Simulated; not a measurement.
Method: DFT PBE, scalar-relativistic, plane waves, PAW, and for the lanthanide a 4f-in-core norm-conserving potential. Settings: cutoff 630 eV, Γ-centred meshes spaced at most about 0.3 Å⁻¹, and about 0.25 Å⁻¹ or finer for metals (2π included), Gaussian smearing. No spin polarisation.

All energies are static (0 K, no zero-point motion).

Compare these two cells of RbDyH4, each relaxed at this level.

1.

```cif
data_structure
_symmetry_space_group_name_H-M 'P4/mmm'
_symmetry_Int_Tables_number 123
_cell_length_a 3.4545
_cell_length_b 3.4545
_cell_length_c 7.2194
_cell_angle_alpha 90.000
_cell_angle_beta 90.000
_cell_angle_gamma 90.000
_cell_volume 86.15
loop_
_atom_site_label
_atom_site_type_symbol
_atom_site_symmetry_multiplicity
_atom_site_Wyckoff_symbol
_atom_site_fract_x
_atom_site_fract_y
_atom_site_fract_z
_atom_site_occupancy
Rb1 Rb 1 d 0.50000 0.50000 0.50000 1
Dy1 Dy 1 a 0.00000 0.00000 0.00000 1
H1 H 2 g 0.00000 0.00000 0.55951 1
H2 H 2 h 0.50000 0.50000 0.13465 1
```

2.

```cif
data_structure
_symmetry_space_group_name_H-M 'Cmmm'
_symmetry_Int_Tables_number 65
_cell_length_a 4.9034
_cell_length_b 7.0967
_cell_length_c 4.4619
_cell_angle_alpha 90.000
_cell_angle_beta 90.000
_cell_angle_gamma 90.000
_cell_volume 155.27
loop_
_atom_site_label
_atom_site_type_symbol
_atom_site_symmetry_multiplicity
_atom_site_Wyckoff_symbol
_atom_site_fract_x
_atom_site_fract_y
_atom_site_fract_z
_atom_site_occupancy
Rb1 Rb 2 a 0.00000 0.00000 0.00000 1
Dy1 Dy 2 c 0.50000 0.00000 0.50000 1
H1 H 4 i 0.50000 0.86186 0.00000 1
H2 H 4 j 0.50000 0.32270 0.50000 1
```

Problem. Which form is favoured at zero pressure, and by what margin per atom?

Solution. Cell 2 is lower, by 95 meV/atom. Cell 1 has space group P4/mmm (No. 123), 14.4 Å³/atom and no gap on its mesh; cell 2 has space group Cmmm (No. 65), 12.9 Å³/atom and no gap. Counting H atoms around Dy and Rb (those within 1.25 times the shortest such distance or 1.15 times the sum of covalent radii, 1.27 where that leaves under three; a plus sign parts nearer from farther groups), cell 1 has Rb 10, Dy 8+2 and cell 2 has Rb 10, Dy 6+4. Cell 1 holds H–H pairs (shortest 0.86 Å); in cell 2 the shortest H–H distance is 1.96 Å. The denser one is the lower, and pressure would at first widen the difference. Even the lower one lies +0.05 eV/atom against the reference forms of the elements (uncorrected), a margin that errors in the energy of the gaseous reference can exceed. In cell 1, Rb has 8 H at 2.48 Å and 2 H at 2.64 Å; Dy is surrounded by 8 H at 2.63 Å, 2 H at 3.18 Å, 4 Dy at 3.45 Å, 2 H at 4.04 Å and 8 Rb at 4.36 Å; around H on its first site lie 1 H at 0.86 Å and 4 Rb at 2.48 Å; 1 more site not described. In cell 2, around Rb lie 10 H at 2.56–2.64 Å, 4 Dy at 3.31 Å, 8 H at 4.03 Å and 4 Dy at 4.19 Å; Dy has 2 H at 2.29 Å, 4 H at 2.44 Å, 4 H at 2.76 Å, 4 Rb at 3.31 Å, 4 Rb at 4.19 Å and 8 H at 4.19 Å; around H on its first site lie 1 H at 1.96 Å, 2 Dy at 2.44 Å, 3 Rb at 2.57–2.64 Å and 2 H at 2.59 Å; 1 more site not described. Both come from invented guesses.

With hydrogen, zero-point motion can shift such differences by 10 meV/atom or more. Cells relaxed within their symmetry can be saddle points.

The lanthanide is trivalent by construction, without f bands, f moments or other valences.
